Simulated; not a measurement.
# ThN: how much do the potentials matter?

ThN in the rock-salt structure, in a typed cell, not relaxed.

```
Th N
1.0
     0.00000    2.58000    2.58000
     2.58000    0.00000    2.58000
     2.58000    2.58000    0.00000
Th N
1 1
Direct
  0.00000 0.00000 0.00000
  0.50000 0.50000 0.50000
```

DFT; PBE; k mesh 6×6×6; Fermi–Dirac smearing of 0.1 eV; no spin. Harmonic phonons by finite displacements in cells commensurate with each q, frequencies in cm⁻¹, imaginary ones marked i; at Γ the three translations are left out and no LO–TO term is added.

Caveats: coarse k mesh.

The reference is the run on all-electron PAW datasets (no frozen core) at 380 eV and 17.17 Å³ an atom: top Γ mode (cm⁻¹) 364; lowest mode at X = [0.5, 0, 0.5] (cm⁻¹) 118; top mode at X = [0.5, 0, 0.5] (cm⁻¹) 328.

Problem. The same calculation was made on the program generated PAW, the program hand-made PAW, norm-conserving. How far do the results move?

Solution. 
| potentials | cutoff (eV) | top Γ mode (cm⁻¹) | lowest mode at X = [0.5, 0, 0.5] (cm⁻¹) | top mode at X = [0.5, 0, 0.5] (cm⁻¹) |
| --- | --- | --- | --- | --- |
| unnamed code generated PAW | 420 | 364 | 118 | 329 |
| unnamed code hand-made PAW | 870 | 364 | 118 | 328 |
| norm-conserving | 1240 | 364 | 118 | 328 |

The largest move among the frequencies in the table is 0.4 cm⁻¹, in the top Γ mode on the program hand-made PAW.
